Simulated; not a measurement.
**Electrostatic potentials at the K nuclei in K₃NaSe₂O₈ at a changed volume**

Cell: a COD entry, relaxed with PBE at fixed cell and then changed (volume scaled by 0.96, ions relaxed).

Space group C2/c (No. 15); a = 10.0247, b = 5.7877, c = 14.8180 Å.

```
site  Wyckoff  site symmetry       x       y       z
  K1       8f              1  0.6731  0.9739  0.9145
  K5       4e              2  0.5000  0.4436  0.7500
  Na       4a             -1  0.0000  0.0000  0.5000
  Se       8f              1  0.6618  0.9814  0.6379
 O13       8f              1  0.6720  0.0468  0.7457
 O17       8f              1  0.5814  0.1936  0.5840
 O21       8f              1  0.5803  0.7357  0.6189
 O25       8f              1  0.8134  0.9620  0.5921
```

One atom of each set is listed; the run and its k-mesh use a cell of 28 atoms with edges of 5.79, 5.79, 14.82 Å.

All values are calculated (DFT, PBE, plane waves and PAW, scalar-relativistic, 420 eV cutoff, Γ-centred 4×4×2 k-points, Fermi–Dirac smearing 0.02 eV), not measured.

The potential at a nucleus is that of all electrons and the other nuclei. A higher potential binds the core electrons more strongly, so differences between sites of one element are the initial-state part of core-level shifts.

(1) Rank the K sites by the potential at the nucleus, lowest first, and give each against the lowest.
A. K1: 9 O at 2.54–3.01 Å
B. K5: 10 O at 2.70–3.34 Å

Results:

(1) B (0.00 V), A (0.21 V).

Cost: the run behind this (28 atoms in its input) took 32 s on 4 threads of Intel Xeon 6975P-C (Granite Rapids), with a peak memory of 1.9 GiB. The command was `dft run input.yaml --threads 4 --pin off --max-ram 8192MiB --backend cpu --events-out ev --progress --plain --runs-dir out`. The host was shared, so the time is rough. The program was a development build.
